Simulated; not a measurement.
A plane-wave DFT run (scalar-relativistic PAW potentials unless the input names others): input and command.

```yaml
crystal:
  lattice:
    - [5.5478889932, 0.0, 0.0]
    - [0.0, 5.5478889932, 0.0]
    - [0.0, 0.0, 5.5478889932]
  atoms:
    - { symbol: Hf, position: [0.0, 0.5, 0.25] }
    - { symbol: Hf, position: [0.0, 0.5, 0.75] }
    - { symbol: Hf, position: [0.25, 0.0, 0.5] }
    - { symbol: Hf, position: [0.75, 0.0, 0.5] }
    - { symbol: Hf, position: [0.5, 0.75, 0.0] }
    - { symbol: Hf, position: [0.5, 0.25, 0.0] }
    - { symbol: Ti, position: [0.0, 0.0, 0.0] }
    - { symbol: Ti, position: [0.5, 0.5, 0.5] }
basis:
  ecutwfc: 420
  ecutrho_ratio: 8
kpoints:
  mp_grid: { grid: [8, 8, 8] }
hamiltonian:
  xc: pbe
scf:
  occupations: { method: gaussian, width: 0.1 }
  n_extra_bands: 32
output:
  forces: true
  eigenvalues: true
  stress: true
```

```bash
dft run input.yaml --threads 1 --pin off --max-ram 2560MiB --backend cpu --events-out ev --progress --plain --runs-dir out
```

Abridged log:
```
Basis set: ecut = 420 eV, 3287 PW (Γ), exchange–correlation on 108×108×108 points (8 copies of the dense FFT grid, shifted against one another)
Bands: 122, of which v1, the nominal top of the filled ones, is band 90 counted from 1 (89 counted from 0)
Symmetry: 48 space group operations
k-points: 35 of 512
SCF iter   1: F=—  HF=-99325.560063 eV  |F-HF|=—  |Δ(HF+E_count)|=         —  Δρ=1.23e-2  dr2=5.71e-1  ethr=1.77e-3  ⟨swp⟩=4.0  Hψ=12559  notcnv=0  defer=45
SCF iter   2: F=—  HF=-99325.533598 eV  |F-HF|=—  |Δ(HF+E_count)|=   2.65e-2  Δρ=7.06e-3  dr2=1.90e-1  ethr=3.17e-4  ⟨swp⟩=1.0  Hψ=4935  notcnv=0  defer=132
SCF iter   3: F=—  HF=-99325.519210 eV  |F-HF|=—  |Δ(HF+E_count)|=   1.44e-2  Δρ=6.18e-4  dr2=9.24e-4  ethr=1.06e-4  ⟨swp⟩=2.0  Hψ=3901  notcnv=0  defer=132
SCF iter   4: F=—  HF=-99325.519277 eV  |F-HF|=—  |Δ(HF+E_count)|=   6.69e-5  Δρ=3.71e-4  dr2=1.31e-4  ethr=5.13e-7  ⟨swp⟩=2.0  Hψ=6649  notcnv=0  defer=132
SCF iter   5: F=—  HF=-99325.519103 eV  |F-HF|=—  |Δ(HF+E_count)|=   1.74e-4  Δρ=1.21e-4  dr2=1.74e-5  ethr=7.27e-8  ⟨swp⟩=2.0  Hψ=6638  notcnv=0  defer=132
SCF iter   6: F=—  HF=-99325.519085 eV  |F-HF|=—  |Δ(HF+E_count)|=   1.72e-5  Δρ=3.82e-5  dr2=3.49e-6  ethr=9.67e-9  ⟨swp⟩=2.3  Hψ=4980  notcnv=0  defer=190
SCF iter   7: F=—  HF=-99325.519085 eV  |F-HF|=—  |Δ(HF+E_count)|=   1.04e-8  Δρ=1.08e-5  dr2=2.38e-7  ethr=1.94e-9  ⟨swp⟩=2.5  Hψ=5454  notcnv=0  defer=190
SCF iter   8: F=-99325.519085 eV  HF=-99325.519085 eV  |F-HF|=9.91e-9  |Δ(HF+E_count)|=   7.33e-8  Δρ=1.86e-6  dr2=7.83e-9  ethr=5.56e-11  ⟨swp⟩=8.5  Hψ=18602  notcnv=0
SCF 1 converged in 8 iterations: F = -99325.519085 eV  dr2 = 7.83e-9
SCF converged after 8 iterations
Free energy (F): -99325.519085 eV
Harris-Foulkes:  -99325.519085 eV  (|F-HF|=9.91e-9)
Internal energy: -99325.406687 eV  (E = F + TS)
E sigma→0 (E₀):  -99325.462886 eV
Entropy (-TS):   -0.112398 eV (-14.050 meV/atom)
Fermi energy:    17.843447 eV
--- Forces (eV/Å), atoms counted from 1 ---
  atom   1  Hf     0.00000000     0.00000000     0.00000000
  atom   2  Hf     0.00000000     0.00000000     0.00000000
  atom   3  Hf     0.00000000     0.00000000     0.00000000
  atom   4  Hf     0.00000000     0.00000000     0.00000000
  atom   5  Hf     0.00000000     0.00000000     0.00000000
  atom   6  Hf     0.00000000     0.00000000     0.00000000
  atom   7  Ti     0.00000000     0.00000000     0.00000000
  atom   8  Ti     0.00000000     0.00000000     0.00000000
--- Stress (GPa, compression-positive) ---
       -0.000875       0.000000       0.000000
        0.000000      -0.000875       0.000000
        0.000000       0.000000      -0.000875
  P = ⅓ Tr σ = -0.0009 GPa (-0.009 kbar)
```

Apart from outputs and the relaxation, which only the reference makes, the input differs from a reference run on usual settings in scf.n_extra_bands: not typed → 32; basis.ecutrho_ratio: not typed → 8. The reference, at the same geometry, ended its own course with pressure 0.00 GPa, largest force 0.000 eV/Å, no gap on the mesh. This run converged in 8 SCF iterations with an energy at zero smearing within 0.01 meV/atom of the reference's, pressure 0.00 GPa, largest force 0.000 eV/Å, no gap on the mesh.

Time: 42 s on 1 thread of Intel(R) Xeon(R) Platinum 8259CL CPU @ 2.50GHz (Skylake/Cascade Lake), on a shared host, peak memory 0.94 GiB.